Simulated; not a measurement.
input.yaml

```yaml
crystal:
  lattice:
    - [-1.6825821164, 1.6824419485, 1.2687193013]
    - [1.6824419485, -1.6825821164, 1.2687193013]
    - [2.8535315562, 2.8535315562, -1.2689760191]
  atoms:
    - { symbol: Mn, position: [4.93719e-05, 0.9999506281, 0.0], spin: 0.722 }
    - { symbol: Mn, position: [0.7499506281, 0.2500493719, 0.5], spin: -0.722 }
hamiltonian:
  xc: pbe
  pseudopotentials:
    kind: paw
    paw:
      Mn: "pseudopotentials/Mn.paw"
basis:
  ecutwfc: 420
  fft_grid_basis: typed
kpoints:
  mp_grid: { grid: [17, 17, 9], shift: [0, 0, 0] }
magnetization:
  spin_polarized: true
scf:
  occupations: { method: fermi_dirac, width: 0.05 }
  lower_state_search: "off"
output:
  stress: true
```

Output

```
Engine: dft, x86_64-unknown-linux-gnu
Pseudopotentials: kind: paw
Pseudopotential: Mn, paw, valence charge 15, recommended cutoff 420 eV (normal) 
Functional definition: PBE
  parameter kappa = 0.804
  parameter beta = 0.06672455060314922
  exchange = pbe_x(kappa = kappa, mu = beta*pi^2/3)
  correlation = pbe_c(beta = beta)
Crystal: 2 atoms, lattice volume = 24.364 Å³
Basis set: ecut = 420 eV, 479 PW (Γ)
Bands: 20, of which v1, the nominal top of the filled ones, is band 15 counted from 1 (14 counted from 0)
Symmetry: 2 space group operations
Space group: C2 (ITA 5), of the structure as read, at distance tolerance 2.9e-5 Å
Magnetic group: BNS 15.88 (UNI 95), of the structure as read, at distance tolerance 2.9e-5 Å
k-points: 693 of 2601 (time reversal used)
Non-local potential: Mn, projectors of the file, l = 0: 3, l = 1: 2, l = 2: 3, l = 3: 1
PAW form: soft (Blöchl's): semilocal exchange-correlation on the pseudo side does not see the compensation charge
PAW one-centre angular grid: Mn, 590 points (default); XC on 64 Gauss nodes
Initial density: superposition of atomic densities (chi_scale 0.1, normalization cell)
Starting moments: Σ|m| = 1.444 μB on 2 of 2 sites
Starting magnetic order: antiferromagnet; an inversion exchanges its spin sublattices: spin-degenerate at every k-point
Initial wavefunctions: pseudopotential atomic-orbital guess
Functional: x = pbe(κ = 0.804, μ = 0.2195149727645171), c = pbe(β = 0.06672455060314922)
SCF iter   1: F=—  HF=-7797.626620 eV  |F-HF|=—  |Δ(HF+E_count)|=         —  Δρ=5.43e-2 (↑5.43e-2 ↓5.43e-2)  dr2=1.95e0  dr2_m=1.69e-2  M=0.000 μB ∫|m|=1.272 μB  β_m=0.30  ethr=3.10e-3  ⟨swp⟩=3.3  Hψ=100141  notcnv=0
SCF iter   2: F=—  HF=-7797.218849 eV  |F-HF|=—  |Δ(HF+E_count)|=   4.08e-1  Δρ=2.16e-2 (↑2.16e-2 ↓2.16e-2)  dr2=3.09e-1  dr2_m=6.30e-3  M=-0.000 μB ∫|m|=1.376 μB  β_m=1.00  ethr=3.10e-3  ⟨swp⟩=3.5  Hψ=57156  notcnv=0
SCF iter   3: F=—  HF=-7797.152661 eV  |F-HF|=—  |Δ(HF+E_count)|=   6.62e-2  Δρ=1.13e-2 (↑1.13e-2 ↓1.13e-2)  dr2=1.78e-2  dr2_m=1.69e-2  M=0.000 μB ∫|m|=1.533 μB  β_m=1.00  ethr=1.03e-3  ⟨swp⟩=2.0  Hψ=43215  notcnv=0
SCF iter   4: F=—  HF=-7797.152246 eV  |F-HF|=—  |Δ(HF+E_count)|=   4.15e-4  Δρ=6.27e-3 (↑5.99e-3 ↓6.27e-3)  dr2=4.71e-4  dr2_m=8.07e-3  M=-0.000 μB ∫|m|=1.648 μB  β_m=1.00  ethr=5.94e-5  ⟨swp⟩=3.0  Hψ=63339  notcnv=0
SCF iter   5: F=—  HF=-7797.159237 eV  |F-HF|=—  |Δ(HF+E_count)|=   6.99e-3  Δρ=7.09e-3 (↑7.09e-3 ↓4.21e-3)  dr2=3.70e-3  dr2_m=6.73e-3  M=0.001 μB ∫|m|=1.749 μB  β_m=1.00  ethr=1.57e-6  ⟨swp⟩=2.0  Hψ=54438  notcnv=0
SCF iter   6: F=—  HF=-7797.165724 eV  |F-HF|=—  |Δ(HF+E_count)|=   6.49e-3  Δρ=6.55e-3 (↑4.49e-3 ↓6.55e-3)  dr2=2.71e-3  dr2_m=6.24e-3  M=-0.000 μB ∫|m|=1.845 μB  β_m=1.00  ethr=1.57e-6  ⟨swp⟩=2.2  Hψ=41208  notcnv=0
SCF iter   7: F=—  HF=-7797.172496 eV  |F-HF|=—  |Δ(HF+E_count)|=   6.77e-3  Δρ=4.89e-3 (↑4.68e-3 ↓4.89e-3)  dr2=4.09e-5  dr2_m=5.09e-3  M=0.000 μB ∫|m|=1.933 μB  β_m=1.00  ethr=1.57e-6  ⟨swp⟩=2.0  Hψ=51668  notcnv=0
SCF iter   8: F=—  HF=-7797.179193 eV  |F-HF|=—  |Δ(HF+E_count)|=   6.70e-3  Δρ=5.20e-3 (↑5.20e-3 ↓5.18e-3)  dr2=4.07e-4  dr2_m=5.81e-3  M=0.000 μB ∫|m|=2.026 μB  β_m=1.00  ethr=1.36e-7  ⟨swp⟩=2.7  Hψ=54760  notcnv=0
SCF iter   9: F=—  HF=-7797.184907 eV  |F-HF|=—  |Δ(HF+E_count)|=   5.71e-3  Δρ=4.65e-3 (↑4.65e-3 ↓4.59e-3)  dr2=9.12e-5  dr2_m=4.73e-3  M=0.000 μB ∫|m|=2.111 μB  β_m=1.00  ethr=1.36e-7  ⟨swp⟩=2.9  Hψ=60366  notcnv=0
SCF iter  10: F=—  HF=-7797.191075 eV  |F-HF|=—  |Δ(HF+E_count)|=   6.17e-3  Δρ=4.69e-3 (↑4.69e-3 ↓4.69e-3)  dr2=2.36e-5  dr2_m=4.90e-3  M=0.000 μB ∫|m|=2.196 μB  β_m=1.00  ethr=1.36e-7  ⟨swp⟩=2.4  Hψ=50215  notcnv=0
SCF iter  11: F=—  HF=-7797.196843 eV  |F-HF|=—  |Δ(HF+E_count)|=   5.77e-3  Δρ=4.71e-3 (↑4.68e-3 ↓4.71e-3)  dr2=1.14e-4  dr2_m=4.85e-3  M=0.000 μB ∫|m|=2.281 μB  β_m=1.00  ethr=7.87e-8  ⟨swp⟩=2.8  Hψ=54062  notcnv=0
SCF iter  12: F=—  HF=-7797.202277 eV  |F-HF|=—  |Δ(HF+E_count)|=   5.43e-3  Δρ=4.61e-3 (↑4.58e-3 ↓4.61e-3)  dr2=3.29e-4  dr2_m=4.53e-3  M=0.000 μB ∫|m|=2.363 μB  β_m=1.00  ethr=7.87e-8  ⟨swp⟩=2.7  Hψ=52837  notcnv=0
SCF iter  13: F=—  HF=-7797.207364 eV  |F-HF|=—  |Δ(HF+E_count)|=   5.09e-3  Δρ=3.80e-3 (↑3.76e-3 ↓3.80e-3)  dr2=3.61e-4  dr2_m=3.01e-3  M=0.000 μB ∫|m|=2.431 μB  β_m=1.00  ethr=7.87e-8  ⟨swp⟩=3.0  Hψ=64641  notcnv=0
SCF iter  14: F=—  HF=-7797.212677 eV  |F-HF|=—  |Δ(HF+E_count)|=   5.31e-3  Δρ=4.48e-3 (↑4.48e-3 ↓4.47e-3)  dr2=4.46e-4  dr2_m=4.25e-3  M=0.000 μB ∫|m|=2.509 μB  β_m=1.00  ethr=7.87e-8  ⟨swp⟩=2.9  Hψ=57816  notcnv=0
SCF iter  15: F=—  HF=-7797.216794 eV  |F-HF|=—  |Δ(HF+E_count)|=   4.12e-3  Δρ=3.89e-3 (↑3.89e-3 ↓3.89e-3)  dr2=2.89e-4  dr2_m=3.23e-3  M=0.000 μB ∫|m|=2.578 μB  β_m=0.30  ethr=7.87e-8  ⟨swp⟩=2.8  Hψ=54043  notcnv=0
Mixer restart at iter 15: flushing history
spin-set hold released at iteration 15 (site moments' squared step at or under half its running peak, from the soft ceiling on): the magnetisation degrees of freedom join the quasi-Newton model from the next iteration; the mixer history was flushed
SCF iter  16: F=—  HF=-7797.223502 eV  |F-HF|=—  |Δ(HF+E_count)|=   6.71e-3  Δρ=5.40e-3 (↑5.35e-3 ↓5.40e-3)  dr2=7.84e-5  dr2_m=6.40e-3  M=0.000 μB ∫|m|=2.626 μB  β_m=0.58  ethr=7.87e-8  ⟨swp⟩=2.8  Hψ=57070  notcnv=0
SCF iter  17: F=—  HF=-7797.235750 eV  |F-HF|=—  |Δ(HF+E_count)|=   1.22e-2  Δρ=9.25e-3 (↑9.25e-3 ↓6.92e-3)  dr2=2.58e-3  dr2_m=1.43e-2  M=0.001 μB ∫|m|=2.789 μB  β_m=0.82  ethr=7.87e-8  ⟨swp⟩=3.0  Hψ=66242  notcnv=0
Error: SIGTERM received: cancelled by the caller after 17 completed SCF iterations
```

The run was cut off at its time limit.

The PBE equation of state behind this (2 atoms in its input) was stopped at its time limit after 2.3 min of wall time on one thread of Intel Xeon Platinum 8259CL (Skylake/Cascade Lake). Launch command: `dft run input.yaml --threads 1 --pin off --max-ram 3584MiB --backend cpu --events-out ev --progress --plain --runs-dir out`. The host was shared, so the time is rough. The program was a development build.
